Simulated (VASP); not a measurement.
# MoS₂: energy and pressure at two fixed cells

MoS₂, R3m (no. 160), 3 atoms in the cell. PBE exchange only; PAW potentials Mo_sv, S (PBE set).

The cell is changed on purpose: last atom moved by 0.05 Å along a1+a2+a3.

Second cell: the displaced cell, volume scaled by 1.03.

## Input

INCAR:
```
SYSTEM = MoS2
PREC = Accurate
ENCUT = 800
EDIFF = 1E-8
ISMEAR = 0
SIGMA = 0.02
LREAL = .FALSE.
LASPH = .TRUE.
GGA_COMPAT = .FALSE.
ALGO = Normal
NELM = 150
ISIF = 2
LWAVE = .FALSE.
LCHARG = .FALSE.
GGA = PBE_X
NBANDS = 20
KPAR = 4
ADDGRID = .TRUE.
```

KPOINTS:
```
Automatic mesh
0
Gamma
  12 12 12
  0 0 0
```

POSCAR.step1:
```
MoS2
1.0
    1.5956445818      0.9212458288      6.2108950494
   -1.5956445818      0.9212458288      6.2108950494
    0.0000000000     -1.8424916576      6.2108950494
Mo S
1 2
Direct
    0.0000000000      0.0000000000      0.0000000000
    0.4170000000      0.4170000000      0.4170000000
    0.2527100300      0.2527100300      0.2527100300
```

POSCAR.step2:
```
MoS2
1.0
    1.5800000000      0.9122134253      6.1500000000
   -1.5800000000      0.9122134253      6.1500000000
    0.0000000000     -1.8244268506      6.1500000000
Mo S
1 2
Direct
    0.0000000000      0.0000000000      0.0000000000
    0.4170000000      0.4170000000      0.4170000000
    0.2527100300      0.2527100300      0.2527100300
```

Commands (each step's output is kept before the next begins):
```
cat potpaw_PBE.64/Mo_sv/POTCAR potpaw_PBE.64/S/POTCAR > POTCAR
cp POSCAR.step1 POSCAR
mpirun -np 4 vasp_std > vasp.out
rm WAVECAR CHG
cp POSCAR.step2 POSCAR
mpirun -np 4 vasp_std > vasp.out
```

## Result

- Energy of the cell in POSCAR.step1 less that of the cell in POSCAR.step2 (eV/atom): -0.0745
- Pressure on the cell in POSCAR.step2 (GPa): 25.3
- Gap of the cell in POSCAR.step2 on the mesh (eV): 0.78

POSCAR.step1 is the displaced cell, volume scaled by 1.03; POSCAR.step2 is the given cell with its last atom moved by 0.05 A along a1+a2+a3, and the other values belong to it.

Limits: One atom is displaced by 0.05 Å on purpose; pressure, forces and gap belong to that cell (POSCAR.step2), and the energy difference is that of POSCAR.step1 less this one; the gap is that of the mesh's own k points, so odd and even meshes can disagree.

VASP 6.6.1 took 887 s on 4 cores (Intel Xeon Platinum 8259CL @ 2.50GHz (Skylake/Cascade Lake)), a shared host.
